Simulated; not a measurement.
Single point with PBE, no spin polarisation. Cutoff 420 eV, PAW datasets, 9×9×9 Γ-centred k mesh, cold filling (width 0.0144 eV).

Computed maps in the lattice plane spanned by a (left to right, 3.50 Å, 11 points from zero) and c (bottom to top, 6.06 Å, 18 points from zero), 90° apart, at height 0.500 along b. The fields are smooth PAW ones with compensation charges, not the true ones near nuclei.

Valence density. Digits on a logarithmic scale: 0 up to 0.03 e/Å³, each further digit a factor of 1.6, 9 from 1.3 e/Å³ up:
```
45555433333
57887643334
78999864335
79869864335
79869864235
68999753124
56887642013
34554321011
22222222222
31101234554
53102467886
64213579998
75324689689
75334689689
75334689998
54333467887
43333345555
33443333443
```

ELF. Ten even steps from '0' (0.02) to '9' (0.90):
```
14565210000
68998731002
89889972014
99537983016
99648983016
99999982005
79999850002
16887400000
00120000210
10000047886
72000589999
95002899999
96103898469
96103897359
84102799889
62001378998
10000125654
00111001110
```

Problem. The cell is CoCl2. Which atoms lie within 0.2 Å of this plane, and where (fractions of a and c)?

Solution. Cl at (0.25, 0.75), Cl at (0.75, 0.25). The whole cell:
```
CELL_PARAMETERS angstrom
3.50379 0.00000 0.00000
-1.75190 3.03437 0.00000
0.00000 -2.02291 5.71438
ATOMIC_POSITIONS crystal
Co 0.00000 0.00000 0.00000
Cl 0.25000 0.50000 0.75000
Cl 0.75000 0.50000 0.25000
```

Origin: a known structure type with other elements, at an estimated volume, so it need not be a known compound. Caveats: no spin polarisation, so a magnetic state may lie lower; atoms or cell far from equilibrium.

Cost: the run behind this (3 atoms in its input) took 21 s of wall time on one thread (processor not recorded). The program was a development build.
